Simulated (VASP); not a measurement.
# Hf₆O₁₁: nudged elastic band

Hf₆O₁₁, defect, 17 atoms in the cell. PBE, nudged elastic band; PAW potentials Hf_pv, O (PBE set).

Path: a O atom hops into a neighbouring O vacancy; Moving images: 1; Charge of the cell: 2.

## Input

INCAR.step1:
```
PREC     = Normal         # precision mode
ENCUT    = 400            # plane-wave cutoff, eV
EDIFF    = 1E-6           # SCF threshold, eV
ISMEAR   = 0              # smearing method
SIGMA    = 0.05           # smearing width, eV
LREAL    = F              # projectors in reciprocal space
LASPH    = T              # aspherical terms in the spheres
NELM     = 100            # most SCF steps
ALGO     = Normal         # electronic algorithm
LWAVE    = F              # write WAVECAR
LCHARG   = F              # write CHGCAR
ISYM     = 0            
NELECT   = 124.0        
IBRION   = 2              # ionic algorithm
NSW      = 100            # ionic steps
ISIF     = 2              # what is computed and relaxed
EDIFFG   = -0.02          # ionic threshold
POTIM    = 0.5            # step
KPAR     = 8             
```

INCAR.step3, as INCAR.step1 but for:
```
- IBRION = 2
- ISIF = 2
- EDIFFG = -0.02
- POTIM = 0.5
+ IBRION = 1
+ POTIM = 0.3
+ EDIFFG = -0.05
+ SPRING = -5
+ IMAGES = 1
```

KPOINTS:
```
k-points
0
Gamma
  5 5 5
```

00/POSCAR:
```
Hf6O11
1.0
    0.0000000000      2.5575000000      2.5575000000
    5.1150000000      0.0000000000      5.1150000000
    7.6725000000      7.6725000000      0.0000000000
Hf O
6 11
Direct
    0.9725906772      0.0275705619      0.9997533482
    0.0474356967      0.9621322411      0.3266237865
    0.0142819122      0.0129785402      0.6483862728
    0.9931877891      0.5245999093      0.9881539674
    0.9976282908      0.4978730674      0.3361846835
    0.9943176256      0.5017437529      0.6692027920
    0.7156369134      0.3940768510      0.5934620018
    0.7774066882      0.3734539652      0.8995455343
    0.7619606835      0.8689822142      0.2458840608
    0.8059859265      0.8558677868      0.5591216261
    0.6646169012      0.8790661628      0.9707789126
    0.1536340877      0.1819082177      0.1098081857
    0.2480149604      0.1505864058      0.4014029189
    0.2920609587      0.0906784325      0.7447882076
    0.2845716798      0.5491667108      0.1108255745
    0.3271847551      0.5912731956      0.3875104058
    0.1994844539      0.6630419847      0.7585677216
```

01/POSCAR:
```
Hf6O11
1.0
    0.0000000000      2.5575000000      2.5575000000
    5.1150000000      0.0000000000      5.1150000000
    7.6725000000      7.6725000000      0.0000000000
Hf O
6 11
Direct
    1.0038851604      0.0056772597      1.0030947950
    0.0401648879      0.9620363681      0.3339808504
    0.0234382463     -0.0125421968      0.6687534748
    1.0059735206      0.4978362993      1.0077171218
    0.9892468442      0.5232577572      0.3424897540
    1.0255266228      0.4796168418      0.6733757923
    0.7931596289      0.3492053477      0.5823710601
    0.7572650658      0.3848541809      0.9154790343
    0.7340074499      0.8799304285      0.2665486966
    0.7740136322      0.8946419490      0.5634869694
    0.7479248612      0.8515823918      0.9437373862
    0.2362521511      0.1360887619      0.0940995238
    0.0147058741      0.2426470640      0.3382352954
    0.2721466934      0.1004399461      0.7609915518
    0.2553981114      0.5906521779      0.1129836273
    0.2954042926      0.6053636998      0.4099218993
    0.2814869572      0.6337117232      0.7327331675
```

02/POSCAR:
```
Hf6O11
1.0
    0.0000000000      2.5575000000      2.5575000000
    5.1150000000      0.0000000000      5.1150000000
    7.6725000000      7.6725000000      0.0000000000
Hf O
6 11
Direct
    1.0350941449     -0.0164496479      1.0072678009
    0.0317834399      0.9874210593      0.3402859213
    0.0362239938     -0.0393058104      0.6883166219
    1.0151298442      0.4723155610      1.0280843314
    0.9819760370      0.5231618858      0.3498468176
    1.0568211172      0.4577235362      0.6767172346
    0.8757776986      0.3033858739      0.5666624049
    0.7373507884      0.3946157277      0.9316823641
    0.7022269733      0.8940209403      0.2889601946
    0.7448400662      0.9361274277      0.5656450131
    0.8299273477      0.8222520977      0.9179028651
    0.3137748600      0.0912172780      0.0830085732
   -0.2186032148      0.3347077182      0.2750676748
    0.2520050840      0.1118401285      0.7769250648
    0.2234258115      0.6294263276      0.1173489808
    0.2674510723      0.6163119076      0.4305865309
    0.3647949359      0.6062279890      0.7056916059
```

POSCAR.step1:
```
Hf6O11
1.0
    0.0000000000      2.5575000000      2.5575000000
    5.1150000000      0.0000000000      5.1150000000
    7.6725000000      7.6725000000      0.0000000000
Hf O
6 11
Direct
    0.0000000000      0.0000000000      0.0000000000
    0.0000000000      0.0000000000      0.3333333333
    0.0000000000      0.0000000000      0.6666666667
    0.0000000000      0.5000000000      0.0000000000
    0.0000000000      0.5000000000      0.3333333333
    0.0000000000      0.5000000000      0.6666666667
    0.7500000000      0.3750000000      0.5833333333
    0.7500000000      0.3750000000      0.9166666667
    0.7500000000      0.8750000000      0.2500000000
    0.7500000000      0.8750000000      0.5833333333
    0.7500000000      0.8750000000      0.9166666667
    0.2500000000      0.1250000000      0.0833333333
    0.2500000000      0.1250000000      0.4166666667
    0.2500000000      0.1250000000      0.7500000000
    0.2500000000      0.6250000000      0.0833333333
    0.2500000000      0.6250000000      0.4166666667
    0.2500000000      0.6250000000      0.7500000000
```

POSCAR.step2:
```
Hf6O11
1.0
    0.0000000000      2.5575000000      2.5575000000
    5.1150000000      0.0000000000      5.1150000000
    7.6725000000      7.6725000000      0.0000000000
Hf O
6 11
Direct
    0.0000000000      0.0000000000      0.0000000000
    0.0000000000      0.0000000000      0.3333333333
    0.0000000000      0.0000000000      0.6666666667
    0.0000000000      0.5000000000      0.0000000000
    0.0000000000      0.5000000000      0.3333333333
    0.0000000000      0.5000000000      0.6666666667
    0.7500000000      0.3750000000      0.5833333333
    0.7500000000      0.3750000000      0.9166666667
    0.7500000000      0.8750000000      0.2500000000
    0.7500000000      0.8750000000      0.5833333333
    0.7500000000      0.8750000000      0.9166666667
    0.2500000000      0.1250000000      0.0833333333
   -0.2500000000      0.3750000000      0.2500000000
    0.2500000000      0.1250000000      0.7500000000
    0.2500000000      0.6250000000      0.0833333333
    0.2500000000      0.6250000000      0.4166666667
    0.2500000000      0.6250000000      0.7500000000
```

Commands (each step's output is kept before the next begins):
```
cat potpaw_PBE.64/Hf_pv/POTCAR potpaw_PBE.64/O/POTCAR > POTCAR
cp INCAR.step1 INCAR
cp POSCAR.step1 POSCAR
mpirun -np 8 vasp_std > vasp.out
cp POSCAR.step2 POSCAR
mpirun -np 8 vasp_std > vasp.out
# 00 and 02 hold the relaxed ends, the second shifted as a whole so that the mean position stays; the images between are interpolated (pair-distance (IDPP))
cp INCAR.step3 INCAR
mpirun -np 8 vasp_std > vasp.out
```

## Result

- Barrier (eV): 0.910
- Barrier of the reverse step (eV): 0.910
- Energy of the second end over the first (eV): 0.000
- Top of the path (share of its length): 0.50
- Length of the path (Å): 3.11
- Steps of the band: 13
- Ionic steps, all stages: 77
- Electronic steps, all stages: 620

Energy along the relaxed band:

| Image | Distance along the path (Å) | Energy above the first end (eV) | Slope along the path (eV/Å) | Largest force across the path (eV/Å) |
|---|---|---|---|---|
| 0 | 0.000 | 0.000 | relaxed end |  |
| 1 | 1.555 | 0.910 | -0.000 | 0.050 |
| 2 | 3.109 | 0.000 | relaxed end |  |

The cell is HfO2 (18 atoms) with one O atom missing.

The two ends have the same energy within 0.01 eV.

Limits: the cell holds 17 atoms, so the vacancy or interstitial meets its own images and the barrier isn't that of a lone defect; the cell is charged against a uniform background; the barrier compares two equally charged cells; the middle image stays on the straight, symmetric line between the sites; a way around it wasn't tried; a single image in the middle can't show two humps with a dip between them, and says nothing of the springs.

VASP 6.6.1 took 2105 s on 8 cores (Intel Xeon 6975P-C (Granite Rapids)), a shared host.
